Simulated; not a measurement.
Method: DFT PBE, scalar-relativistic, plane waves, PAW. Settings: cutoff 420 eV, Γ-centred meshes spaced at most about 0.3 Å⁻¹, and about 0.25 Å⁻¹ or finer for metals (2π included), Gaussian smearing. No spin polarisation.

All energies are static (0 K, no zero-point motion).

Two forms of RbPd4N3 were relaxed alike.

A. Space group Amm2 (No. 38), orthorhombic, a = 9.291 Å, b = 5.682 Å, c = 5.574 Å. Around Rb lie 2 N at 3.06 Å, 4 Pd at 3.48 Å and 4 N at 3.53 Å; Pd is surrounded by 1 N at 1.86 Å, 1 N at 2.01 Å, 3 Pd at 2.71–2.79 Å, 2 Pd at 2.97 Å, 2 N at 3.27–3.32 Å, 2 N at 3.48–3.50 Å and 1 Rb at 3.48 Å; N on a site of symmetry m is surrounded by 2 Pd at 1.86 Å and 1 Rb at 3.06 Å; around N on a site of symmetry mm2 lie 4 Pd at 2.01 Å.

B. Space group P4mm (No. 99), tetragonal, a = 5.506 Å, c = 6.186 Å. Around Rb lie 4 N at 3.71 Å and 8 Pd at 3.71–3.73 Å; Pd is surrounded by 3 N at 2.05–2.09 Å, 2 Pd at 2.59 Å, 2 Pd at 2.92 Å, 1 Pd at 3.66 Å and 2 Rb at 3.71–3.73 Å; N on a site of symmetry 4mm has 4 Pd at 2.09 Å; N on a site of symmetry 2mm has 4 Pd at 2.05 Å, 2 N at 3.20 Å and 2 Rb at 3.71 Å.

Question: Which form is favoured at zero pressure, and by what margin per atom?

Answer: A is lower, by 8 meV/atom. A has space group Amm2 (No. 38), 18.4 Å³/atom and no gap on its mesh; B has space group P4mm (No. 99), 23.4 Å³/atom and no gap. Counting N atoms around Pd and Rb (those within 1.25 times the shortest such distance or 1.15 times the sum of covalent radii; a plus sign parts nearer from farther groups; the shortest distance is added where it is long for a bond), A has Rb 2+4, Pd 2 and B has Rb 4+8 from 3.7 Å, Pd 3. The denser one is the lower, and pressure would at first widen the difference. Even the lower one lies +0.63 eV/atom against the reference forms of the elements (uncorrected), so neither is stable at this level. Both come from invented guesses.

The k mesh leaves some 4 meV/atom of noise in the energy of each metallic cell. Cells relaxed within their symmetry can be saddle points.
